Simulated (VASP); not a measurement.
Crystal: TiAs.

```
Ti As
1.0
     4.05147    0.00000    0.00000
     0.00000    4.05147    0.00000
     0.00000    0.00000    3.78000
Ti As
1 1
Direct
  0.00000 0.00000 0.00000
  0.50000 0.50000 0.00000
```

The cell was built by a generator and needn't be a form met in nature.

| Property | Result |
| --- | --- |
| Program | VASP 6.6.1 |
| Task | relaxation of cell and atoms |
| Functional | PBE |
| Dispersion | D3(BJ) |
| Potentials or basis | VASP PAW PBE potentials, release 64 (Ti_sv, As) |
| Cutoff | 600 eV |
| k mesh | 4 × 4 × 4 |
| Occupations | gaussian, width 0.1 eV |
| Spin | no spin polarisation |

At the start: pressure -16.3 GPa; volume 31.02 Å³/atom.

Problem. Where does the relaxation end?

Solution. Over 15 steps the energy falls by 943.1 meV/atom and the volume is 18.49 Å³/atom (-40.4 %); space group P4/mmm (No. 123, to 0.05 Å).

Step by step:
| step | energy change (eV) | largest force (eV/Å) | pressure (GPa) | volume (Å³) |
| --- | --- | --- | --- | --- |
| 1 | 0.0000 | 0.0000 | -16.33 | 62.05 |
| 2 | -1.1689 | 0.0000 | 18.14 | 37.56 |
| 3 | -1.5340 | 0.0000 | -1.73 | 43.44 |
| 4 | -1.5341 | 0.0000 | -1.00 | 43.11 |
| 5 | -1.5973 | 0.0000 | -0.86 | 41.63 |
| 6 | -1.6519 | 0.0000 | -0.42 | 40.39 |
| 7 | -1.8281 | 0.0000 | 0.49 | 37.87 |
| 8 | -1.5319 | 0.0000 | 10.59 | 32.61 |
| 9 | -1.8770 | 0.0000 | 1.63 | 36.70 |
| 10 | -1.8810 | 0.0000 | 2.27 | 36.16 |
| 11 | -1.8814 | 0.0000 | 2.08 | 36.30 |
| 12 | -1.8535 | 0.0000 | -3.99 | 38.04 |
| 13 | -1.8860 | 0.0000 | 0.28 | 36.77 |
| 14 | -1.8860 | 0.0000 | 0.28 | 36.76 |
| 15 | -1.8863 | 0.0000 | -0.12 | 36.99 |

Final structure:
```
Ti As
1.0
     3.56755    0.00000    0.00000
     0.00000    3.56755    0.00000
     0.00000    0.00000    2.90595
Ti As
1 1
Direct
  0.00000 0.00000 0.00000
  0.50000 0.50000 0.00000
```

Caveat: the k mesh is coarse (spacing up to 0.42 Å⁻¹), so the values aren't converged; the volume moved by over 15 % at a fixed basis, so the end points are rough.

Cost: the PBE+D3(BJ) cell relaxation behind this (2 atoms in its input) took 91 s of wall time on one MPI rank of AMD EPYC 9R45 (Zen 5). The command was `mpirun -np 1 vasp_std > vasp.out`. The host was shared, so the time is rough.
